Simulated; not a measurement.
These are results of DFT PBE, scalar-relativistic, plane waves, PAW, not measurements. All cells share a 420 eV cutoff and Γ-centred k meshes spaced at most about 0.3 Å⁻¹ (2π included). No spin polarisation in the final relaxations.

All energies are static (0 K, no zero-point motion). All come from trial cells, and lower structures may exist.

Task: Which of these relaxed structures of ZnBr2 is the lowest in energy?
A.

```
CELL_PARAMETERS angstrom
7.84715 0.00000 0.00000
0.00000 6.61560 0.00000
-1.20487 0.00000 7.79478
ATOMIC_POSITIONS crystal
Zn 0.95730 0.22418 0.65220
Zn 0.04270 0.72418 0.34780
Zn 0.35890 0.02207 0.05325
Zn 0.64110 0.52207 0.94675
Br 0.11553 0.37694 0.44185
Br 0.88447 0.87694 0.55815
Br 0.11908 0.24635 0.94277
Br 0.67275 0.37129 0.66747
Br 0.32725 0.87129 0.33253
Br 0.88092 0.74635 0.05723
Br 0.59957 0.25891 0.15078
Br 0.40043 0.75891 0.84922
```

B.

```
CELL_PARAMETERS angstrom
8.73293 0.00000 0.00000
0.00000 8.73293 0.00000
0.00000 0.00000 6.88259
ATOMIC_POSITIONS crystal
Zn 0.35320 0.00000 0.75000
Zn 0.64680 0.00000 0.25000
Zn 0.00000 0.35320 0.00000
Zn 0.00000 0.64680 0.50000
Br 0.50000 0.13463 0.50000
Br 0.50000 0.86537 0.00000
Br 0.23283 0.23283 0.87500
Br 0.23283 0.76717 0.62500
Br 0.76717 0.23283 0.12500
Br 0.76717 0.76717 0.37500
Br 0.86537 0.50000 0.75000
Br 0.13463 0.50000 0.25000
```

Result: A. It has space group P2_1 (No. 4); the next, B, with space group P4_122 (No. 91), lies 66 meV/atom higher. Counting Br atoms around Zn (those within 1.25 times the shortest such distance or 1.15 times the sum of covalent radii), the lowest and the next both have Zn 4.

Cells relaxed within their symmetry can be saddle points. The P2_1 cell of ZnBr2 came from shaking the P4_122 one. The part of the Crystallography Open Database at hand lists ZnBr2 in space groups No. 142, 166; no cell shown has one of them. Some candidate types were left out of the draw beforehand, so a known form may be missing.

Timing: of two of the runs behind this (PBE cell relaxation; inputs of 12 atoms), the shorter took 9.6 s of wall time and the longer 13 s, on 4 threads of AMD EPYC 9R45 (Zen 5). Launch command: `dft run input.yaml --threads 4 --pin off --max-ram 8192MiB --backend cpu --events-out ev --progress --plain --runs-dir out`. The hosts were shared, and the program was a development build.
